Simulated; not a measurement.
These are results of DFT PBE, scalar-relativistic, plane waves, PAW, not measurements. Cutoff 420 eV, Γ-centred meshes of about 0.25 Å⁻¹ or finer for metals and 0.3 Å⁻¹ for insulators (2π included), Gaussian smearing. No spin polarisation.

Relaxed structures of Li₃ZrO, with energies over the first row. Coordination counts Li or Zr atoms around O (for each partner element, those within 1.25 times its shortest distance or 1.15 times the sum of covalent radii, where it is the nearest in units of that sum or under 1.3; a plus sign parts groups by distance over the sum of covalent radii).

```json
{"#": "1", "form": "P-3m1", "sites": "Li 2d, 2d, 2d; Zr 2d; O 2c", "V (Å³/atom)": "17.7", "coordination": "O 6", "ΔE (meV/atom)": "0"}
{"#": "2", "form": "Pmmm", "sites": "Li 1c, 1e, 1b; Zr 1h; O 1d", "V (Å³/atom)": "15.7", "coordination": "O 2+4", "ΔE (meV/atom)": "215"}
```

A further structure, relaxed alike:

```cif
data_structure
_symmetry_space_group_name_H-M 'P4/nmm:1'
_symmetry_Int_Tables_number 129
_cell_length_a 3.2272
_cell_length_b 3.2272
_cell_length_c 15.0628
_cell_angle_alpha 90.000
_cell_angle_beta 90.000
_cell_angle_gamma 90.000
_cell_volume 156.88
loop_
_atom_site_label
_atom_site_type_symbol
_atom_site_symmetry_multiplicity
_atom_site_Wyckoff_symbol
_atom_site_fract_x
_atom_site_fract_y
_atom_site_fract_z
_atom_site_occupancy
Li1 Li 2 b 0.50000 0.50000 0.50000 1
Li2 Li 2 c 0.50000 0.00000 0.21495 1
Li3 Li 2 c 0.50000 0.00000 0.66438 1
Zr1 Zr 2 c 0.50000 0.00000 0.92681 1
O1 O 2 c 0.50000 0.00000 0.08506 1
```

**Question.** Place it among the others.

**Answer.** It falls between rows 1 and 2, 196 meV/atom above row 1, with space group P4/nmm (No. 129) and 15.7 Å³/atom. Counting Li or Zr atoms around O, this cell and row 1 both have O 6. Around Li on a site of symmetry -4m2 lie 4 Li at 2.28 Å and 4 Li at 2.96 Å; Li on a site of symmetry 4mm is surrounded by 1 O at 1.96 Å, 4 Li at 2.92 Å and 4 Zr at 3.13 Å; Zr is surrounded by 5 O at 2.29–2.38 Å, 4 Li at 3.13 Å and 8 Zr at 3.17–3.23 Å; O is surrounded by 1 Li at 1.96 Å and 5 Zr at 2.29–2.38 Å; 1 more site not described.

For metals, differences of a few meV/atom aren't resolved. Trial moments fell under 0.15 μB along the way in P-3m1, P4/nmm and Pmmm; another start might hold them. With atoms moved at random, row 1 came back. Row 2 and the further cell had no clear such test and can be saddle points.

Wall time of the runs, where recorded: PBE single point (3 runs, 5 to 10 atoms), 33 to 69 s each on one thread; PBE cell relaxation (3 runs, 5 to 10 atoms), 3.4 to 8.7 min each on one thread; PBE phonon run, 6.7 min on 3 threads. They ran on Intel Xeon at 2.5 GHz (Skylake/Cascade Lake). Launch command of the longest: `dft run input.yaml --threads 1 --pin off --max-ram 2560MiB --backend cpu --events-out ev --progress --plain --runs-dir out`. Each time covers all that its run computed. The hosts were shared, so the times are rough. The program was a development build.
